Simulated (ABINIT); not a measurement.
# TePd (Pm-3m) in ABINIT: settings compared

One crystal, TePd, is run at these levels: r2SCAN+U, PBE+U; tasks: single point.

Everything below comes from runs of ABINIT 10.8.3 (patched build). Logs are shortened: lines on timing, memory, paths and dates and some standing lists are left out, and cuts for length are marked. The log counts tension as positive stress, the text compression.

## Step 1: The crystal as given

Symmetry: Pm-3m, No. 221, cubic system. Conventional cell: a = 3.631 Å, b = 3.631 Å, c = 3.631 Å, α = 90.00°, β = 90.00°, γ = 90.00°. Pd (site symmetry m-3m) has 8 Te at 3.14 Å as nearest neighbours. Around Te (site symmetry m-3m) lie 8 Pd at 3.14 Å.

Measurements of this composition are mostly on another form, of space group No. 194.

## Step 2: Single point, r2SCAN+U, collinear spin, ferromagnetic start

Contents of run.abi:

```
# Pseudopotentials
pp_dirpath "./"
pseudos "Pd.GGA_PBE-dft.xml, Te.GGA_PBE-dft.xml"

# Structure
acell 3*1.0
rprim
     6.8617715298     0.0000000000     0.0000000000
     0.0000000000     6.8617715298     0.0000000000
     0.0000000000     0.0000000000     6.8617715298
ntypat 2
znucl 46 52
natom 2
typat 1 2
xred
     0.0000000000     0.0000000000     0.0000000000
     0.5000000000     0.5000000000     0.5000000000

# Plane-wave basis
ecut 462.593566 eV
pawecutdg 34.0

# k points
kptopt 1
ngkpt 5 5 5
nshiftk 1
shiftk 0.0 0.0 0.0

# Exchange and correlation
ixc -497498
usekden 1
pawxcdev 0

# Bands and occupations
nband 21
occopt 7
tsmear 0.05 eV

# Spin
nsppol 2
spinat
     0.0000000000     0.0000000000     2.0000000000
     0.0000000000     0.0000000000     0.0000000000

# DFT+U
usepawu 1
lpawu 2 -1
upawu 2.0 0.0 eV
jpawu 0.0 0.0 eV

# SCF cycle
nstep 100
tolvrs 1.0e-7

# Output
iomode 3
prtwf 0
prtden 0
prteig 0
prtebands 0
enunit 2
prtvol 2
```

Potentials or basis: unnamed-code PAW PBE default generated set, frozen core.

Command:

```console
> abinit run.abi > log 2>&1
```

run.abo:

```text
[... set-up lines left out ...]
 ETOT  1  -187.59968640956    -1.876E+02 3.502E+00 2.864E+01 8.812E-01 8.812E-01
 ETOT  2  -188.33447602722    -7.348E-01 8.064E-02 2.870E+01 7.439E-01 1.373E-01
 ETOT  3  -188.24402820573     9.045E-02 6.524E-03 2.837E+00 1.353E-01 2.726E-01
 ETOT  4  -188.27006713893    -2.604E-02 5.637E-03 6.123E+00 1.105E-01 1.621E-01
 ETOT  5  -188.26084959590     9.218E-03 2.807E-03 3.136E-01 1.150E-01 6.715E-02
 ETOT  6  -188.26287627125    -2.027E-03 1.530E-03 6.270E-02 2.958E-02 7.614E-02
 ETOT  7  -188.26362364814    -7.474E-04 6.487E-04 1.376E-02 1.951E-02 5.662E-02
 ETOT  8  -188.26402643999    -4.028E-04 3.254E-04 3.155E-02 1.668E-02 3.995E-02
 ETOT  9  -188.26400054112     2.590E-05 1.603E-04 1.350E-03 9.125E-03 3.777E-02
 ETOT 10  -188.26401799502    -1.745E-05 1.007E-04 9.525E-05 6.380E-03 4.415E-02
 ETOT 11  -188.26402439759    -6.403E-06 4.050E-05 6.776E-05 6.826E-03 5.098E-02
 ETOT 12  -188.26402545714    -1.060E-06 4.712E-05 9.291E-06 6.393E-03 5.737E-02
 ETOT 13  -188.26402575721    -3.001E-07 1.108E-05 4.773E-06 1.258E-03 5.611E-02
 ETOT 14  -188.26402584047    -8.326E-08 2.634E-05 1.483E-07 1.527E-03 5.764E-02
 ETOT 15  -188.26402585892    -1.845E-08 5.010E-06 1.038E-08 1.927E-04 5.744E-02

 At SCF step   15       nres2   =  1.04E-08 < tolvrs=  1.00E-07 =>converged.

Result for kinetic energy density :

--------------------------------------------------------------------------------
 Total kinetic energy density [Ha/Bohr^3]
)     Maximum=    1.7495E+00  at reduced coord.    0.0000    0.0000    0.0000
)     Minimum=    5.0409E-05  at reduced coord.    0.5000    0.5000    0.5000
   Integrated=    2.5590E+01
 Spin up density      [Ha/Bohr^3]
)     Maximum=    8.7479E-01  at reduced coord.    0.0000    0.0000    0.0000
)     Minimum=    2.5467E-05  at reduced coord.    0.5000    0.5000    0.5000
   Integrated=    1.2843E+01
 Spin down density    [Ha/Bohr^3]
)     Maximum=    8.7469E-01  at reduced coord.    0.0000    0.0000    0.0000
)     Minimum=    2.4942E-05  at reduced coord.    0.5000    0.5000    0.5000
   Integrated=    1.2748E+01
 Magnetization (spin up - spin down) [Ha/Bohr^3]
)     Maximum=    6.9086E-03  at reduced coord.    0.0000    0.0000    0.8750
)     Minimum=   -1.5271E-05  at reduced coord.    0.4500    0.0000    0.0000
   Integrated=    9.5036E-02
 Relative magnetization (=zeta, between -1 and 1)
)     Maximum=    1.0619E-02  at reduced coord.    0.7500    0.7750    0.7750
)     Minimum=   -2.9228E-03  at reduced coord.    0.5000    0.0000    0.0000
--------------------------------------------------------------------------------

 Cartesian components of stress tensor (hartree/bohr^3)
  sigma(1 1)=  3.83349039E-04  sigma(3 2)=  0.00000000E+00
  sigma(2 2)=  3.83349039E-04  sigma(3 1)=  0.00000000E+00
  sigma(3 3)=  3.83349039E-04  sigma(2 1)=  0.00000000E+00

--- !ResultsGS
iteration_state: {dtset: 1, }
comment   : Summary of ground state results
lattice_vectors:
- [  6.8617715,   0.0000000,   0.0000000, ]
- [  0.0000000,   6.8617715,   0.0000000, ]
- [  0.0000000,   0.0000000,   6.8617715, ]
lattice_lengths: [   6.86177,    6.86177,    6.86177, ]
lattice_angles: [ 90.000,  90.000,  90.000, ] # degrees, (23, 13, 12)
lattice_volume:   3.2307902E+02
convergence: {deltae: -1.845E-08, res2:  1.038E-08, residm:  5.010E-06, diffor: null, }
etotal    :  -1.88264026E+02
[... 414 lines left out ...]
)Next maximum=    1.2600E+00  at reduced coord.    0.5000    0.5000    0.5250
)     Minimum=    5.3831E-03  at reduced coord.    0.5000    0.0000    0.0000
)Next minimum=    5.3831E-03  at reduced coord.    0.0000    0.5000    0.0000
   Integrated=    1.7037E+01
 Spin down density    [el/Bohr^3]
)     Maximum=    1.2994E+00  at reduced coord.    0.5000    0.5000    0.5000
)Next maximum=    1.2599E+00  at reduced coord.    0.5000    0.5000    0.5250
)     Minimum=    5.3874E-03  at reduced coord.    0.5000    0.0000    0.0000
)Next minimum=    5.3874E-03  at reduced coord.    0.0000    0.5000    0.0000
   Integrated=    1.6963E+01
 Magnetization (spin up - spin down) [el/Bohr^3]
)     Maximum=    6.4496E-03  at reduced coord.    0.9250    0.9250    0.9250
)Next maximum=    6.4496E-03  at reduced coord.    0.0750    0.9250    0.9250
)     Minimum=   -6.7045E-05  at reduced coord.    0.2500    0.2500    0.2250
)Next minimum=   -6.7045E-05  at reduced coord.    0.7500    0.2500    0.2250
   Integrated=    7.4896E-02
 Relative magnetization (=zeta, between -1 and 1)
)     Maximum=    1.1537E-02  at reduced coord.    0.0000    0.5000    0.5000
)Next maximum=    1.1537E-02  at reduced coord.    0.5000    0.0000    0.5000
)     Minimum=   -2.5190E-03  at reduced coord.    0.2500    0.2500    0.2250
)Next minimum=   -2.5190E-03  at reduced coord.    0.7500    0.2500    0.2250

--- !EnergyTerms
iteration_state     : {dtset: 1, }
comment             : Components of total free energy in Hartree
kinetic             :  2.55902078853435E+01
hartree             :  6.00168302960882E+01
xc                  : -1.00372639694269E+01
Ewald energy        : -1.53571686821837E+02
psp_core            :  1.15750602908798E+01
local_psp           : -1.33073356270682E+02
PAW spherical_terms :  1.12362684268215E+01
internal            : -1.88263940162813E+02
'-kT*entropy'       : -7.27536864168600E-05
total_energy        : -1.88264012916499E+02
total_energy_eV     : -5.12292477168921E+03
...

--- !EnergyTermsDC
iteration_state     : {dtset: 1, }
comment             : '"Double-counting" decomposition of free energy'
band_energy         : -2.99518235485276E+01
Ewald energy        : -1.53571686821837E+02
psp_core            :  1.15750602908798E+01
xc_dc               : -5.84050197787796E+01
PAW spherical_terms :  4.20895167530267E+01
internal            : -1.88263953105238E+02
'-kT*entropy'       : -7.27536864168600E-05
total_energy_dc     : -1.88264025858924E+02
total_energy_dc_eV  : -5.12292512387054E+03
...

--- !EnergyTermsWithPAWCore
iteration_state     : {dtset: 1, }
comment             : 'Components of total free energy, including PAW core contributions'
Total energy        : -1.14848136853096E+04
Total energy DC     : -1.14848136982521E+04
Total energy (eV)   : -3.12517701154089E+05
Total energy DC (eV): -3.12517701506271E+05
...

 Cartesian components of stress tensor (hartree/bohr^3)
  sigma(1 1)=  3.83349039E-04  sigma(3 2)=  0.00000000E+00
  sigma(2 2)=  3.83349039E-04  sigma(3 1)=  0.00000000E+00
  sigma(3 3)=  3.83349039E-04  sigma(2 1)=  0.00000000E+00

-Cartesian components of stress tensor (GPa)         [Pressure= -1.1279E+01 GPa]
- sigma(1 1)=  1.12785181E+01  sigma(3 2)=  0.00000000E+00
- sigma(2 2)=  1.12785181E+01  sigma(3 1)=  0.00000000E+00
- sigma(3 3)=  1.12785181E+01  sigma(2 1)=  0.00000000E+00

== END DATASET(S) ==============================================================
================================================================================

 -outvars: echo values of variables after computation  --------
            acell      1.0000000000E+00  1.0000000000E+00  1.0000000000E+00 Bohr
           etotal     -1.8826402586E+02
            fcart     -0.0000000000E+00 -0.0000000000E+00 -0.0000000000E+00
                      -0.0000000000E+00 -0.0000000000E+00 -0.0000000000E+00
            rprim      6.8617715298E+00  0.0000000000E+00  0.0000000000E+00
                       0.0000000000E+00  6.8617715298E+00  0.0000000000E+00
                       0.0000000000E+00  0.0000000000E+00  6.8617715298E+00
           strten      3.8334903910E-04  3.8334903910E-04  3.8334903910E-04
                       0.0000000000E+00  0.0000000000E+00  0.0000000000E+00
           xangst      0.0000000000E+00  0.0000000000E+00  0.0000000000E+00
                       1.8155465588E+00  1.8155465588E+00  1.8155465588E+00
             xred      0.0000000000E+00  0.0000000000E+00  0.0000000000E+00
                       5.0000000000E-01  5.0000000000E-01  5.0000000000E-01
 Calculation completed.
```

It took 2 min on 1 thread of AMD EPYC 9R45 (Zen 5), shared host; peak memory 0.41 GiB.

Results:

- Free energy: -5122.9251 eV
- Pressure: -11.3 GPa
- Band gap on the k mesh: none (metal or under the smearing width)
- Net moment: 0.07 μB per cell
- Site moments: Pd +0.06; Te +0.01 μB
- Valence electrons inside the program's atomic spheres: Pd 17.02; Te 13.86

Eigenvalues of the final occupation matrices:
| site | spin | trace | eigenvalues |
| --- | --- | --- | --- |
| atom 1 | 1 | 4.36 | 0.84 0.84 0.84 0.91 0.91 |
| atom 1 | 2 | 4.30 | 0.82 0.82 0.82 0.91 0.91 |

Caveat: totals of a meta-GGA on PAW files have another zero than those of a GGA; the PAW data sets were made with another functional, which shifts forces and pressure a little; the U is typed as a test and isn't derived for this compound.

## Step 3: Single point, PBE+U, collinear spin, antiferromagnetic start (cell doubled along its third vector)

Contents of run.abi:

```
# Pseudopotentials
pp_dirpath "./"
pseudos "Pd.GGA_PBE-dft.xml, Te.GGA_PBE-dft.xml"

# Structure
acell 3.63109312 3.63109312 7.26218624 Angstrom
rprim
     1.0000000000     0.0000000000     0.0000000000
     0.0000000000     1.0000000000     0.0000000000
     0.0000000000     0.0000000000     1.0000000000
ntypat 2
znucl 46 52
natom 4
typat 1 1 2 2
xred
     0.0000000000     0.0000000000     0.0000000000
     0.0000000000     0.0000000000     0.5000000000
     0.5000000000     0.5000000000     0.2500000000
     0.5000000000     0.5000000000     0.7500000000

# Plane-wave basis
ecut 419.055348 eV
pawecutdg 30.8
pawxcdev 0

# k points
kptopt 1
ngkpt 5 5 3
nshiftk 1
shiftk 0.0 0.0 0.0

# Exchange and correlation
ixc 11

# Bands and occupations
nband 41
occopt 7
tsmear 0.05 eV

# Spin
nsppol 2
spinat
     0.0000000000     0.0000000000     2.0000000000
     0.0000000000     0.0000000000    -2.0000000000
     0.0000000000     0.0000000000     0.0000000000
     0.0000000000     0.0000000000     0.0000000000

# DFT+U
usepawu 1
lpawu 2 -1
upawu 2.0 0.0 eV
jpawu 0.0 0.0 eV

# SCF cycle
nstep 100
tolvrs 1.0e-9

# Output
iomode 3
prtwf 0
prtden 0
prteig 0
prtebands 0
enunit 1
prtvol 2
```

Potentials or basis: unnamed-code PAW PBE default generated set, frozen core.

Command:

```console
> abinit run.abi > log 2>&1
```

Run time: 1.8 min. Hardware: 1 thread of AMD EPYC 9R45 (Zen 5), shared host; peak memory 0.43 GiB.

The run converged. Its results:

```yaml
Free_energy: -12273.7012 eV
Pressure: -10.5 GPa
Band_gap_on_the_k_mesh: none (metal or under the smearing width)
Net_moment: 0.00 μB per cell
Valence_electrons_inside_the_program's_atomic_spheres: Pd 16.98; Te 13.82
```

Stress tensor (GPa, compression positive):
```
-10.64   0.00   0.00
  0.00 -10.64   0.00
  0.00   0.00 -10.29
```

Levels at points of the mesh, in eV from the Fermi level:
Spin up:
| k point | band 31 | band 32 | band 33 | band 34 | band 35 | band 36 | band 37 | band 38 |
| --- | --- | --- | --- | --- | --- | --- | --- | --- |
| (0.00, 0.00, 0.00) | -1.63 | -0.72 | -0.72 | -0.72 | 1.56 | 1.57 | 1.57 | 4.66 |
Spin down:
```csv
k point,band 31,band 32,band 33,band 34,band 35,band 36,band 37,band 38
"(0.00, 0.00, 0.00)",-1.63,-0.72,-0.72,-0.72,1.56,1.57,1.57,4.66
```

Eigenvalues of the final occupation matrices:
```
  site  spin  trace               eigenvalues
atom 1     1   4.29  0.82 0.83 0.83 0.90 0.90
atom 1     2   4.29  0.82 0.83 0.83 0.90 0.90
atom 2     1   4.29  0.82 0.83 0.83 0.90 0.90
atom 2     2   4.29  0.82 0.83 0.83 0.90 0.90
```

Caveat: the U is typed as a test and isn't derived for this compound.

## Step 4: Single point, PBE+U, collinear spin, ferromagnetic start

Contents of run.abi:

```
# Pseudopotentials
pp_dirpath "./"
pseudos "Pd.GGA_PBE-dft.xml, Te.GGA_PBE-dft.xml"

# Structure
acell 6.8617715298 6.8617715298 6.8617715298
rprim
     1.0000000000     0.0000000000     0.0000000000
     0.0000000000     1.0000000000     0.0000000000
     0.0000000000     0.0000000000     1.0000000000
ntypat 2
znucl 46 52
natom 2
typat 1 2
xcart
     0.0000000000     0.0000000000     0.0000000000
     3.4308857649     3.4308857649     3.4308857649

# Plane-wave basis
ecut 15.4
pawecutdg 30.8
pawxcdev 0

# k points
kptopt 1
ngkpt 5 5 5
nshiftk 1
shiftk 0.0 0.0 0.0

# Exchange and correlation
ixc 11

# Bands and occupations
nband 21
occopt 7
tsmear 0.05 eV

# Spin
nsppol 2
spinat
     0.0000000000     0.0000000000     2.0000000000
     0.0000000000     0.0000000000     0.0000000000
spinmagntarget 4.0

# DFT+U
usepawu 1
lpawu 2 -1
upawu 2.0 0.0 eV
jpawu 0.0 0.0 eV

# SCF cycle
nstep 100
tolvrs 1.0e-9

# Output
iomode 3
prtwf 0
prteig 0
prtebands 0
prtden 1
prtvha 1
prtvclmb 1
prtpot 1
```

Command:

```console
> abinit run.abi > log 2>&1
```

It took 32 s on 1 thread of AMD EPYC 9R45 (Zen 5), shared host; peak memory 0.37 GiB.

It converged, with:

| Item | Value |
| --- | --- |
| Free energy | -6131.4370 eV |
| Pressure | 7.1 GPa |
| Net moment | 4.00 μB per cell |
| Site moments | Pd +1.74; Te +1.29 μB |
| Valence electrons inside the program's atomic spheres | Pd 16.83; Te 13.88 |

Eigenvalues of the final occupation matrices:
```
  site  spin  trace               eigenvalues
atom 1     1   4.76  0.95 0.95 0.96 0.96 0.96
atom 1     2   3.38  0.48 0.48 0.80 0.80 0.80
```

Caveat: the moment is held away from its start; the total moment is fixed, so each spin has its own Fermi level; the U is typed as a test and isn't derived for this compound. The run has no spin-orbit coupling, so splittings on Te are missing.

## Step 5: The runs side by side

| level | spin | fixed moment (μB) | cell | k mesh | cutoff (eV) | fine-grid cutoff | gap on the mesh (eV) | pressure (GPa) | moment (μB) |
| --- | --- | --- | --- | --- | --- | --- | --- | --- | --- |
| r2SCAN+U | collinear, ferromagnetic start | - | as given | 5 × 5 × 5 | 463 | 925.187 eV | none | -11.3 | 0.07 |
| PBE+U | collinear, antiferromagnetic start | - | cell doubled along its third vector | 5 × 5 × 3 | 419 | 838.111 eV | none | -10.5 | 0.00 |
| PBE+U | collinear, ferromagnetic start | 4.0 | as given | 5 × 5 × 5 | 419 | 838.111 eV | - | 7.1 | 4.00 |

Alike in all rows: task single point; potentials or basis unnamed-code PAW PBE default generated set, frozen core; Pd d U = 2 eV; smearing gaussian 0.05 eV.

Caveats: the U is typed as a test and isn't derived for this compound; totals of a meta-GGA on PAW files have another zero than those of a GGA (some runs); the PAW data sets were made with another functional, which shifts forces and pressure a little (some runs); the moment is held away from its start (some runs); the total moment is fixed, so each spin has its own Fermi level (some runs).

Total energies depend on the potentials used, so only differences within one code and one set of settings carry meaning.
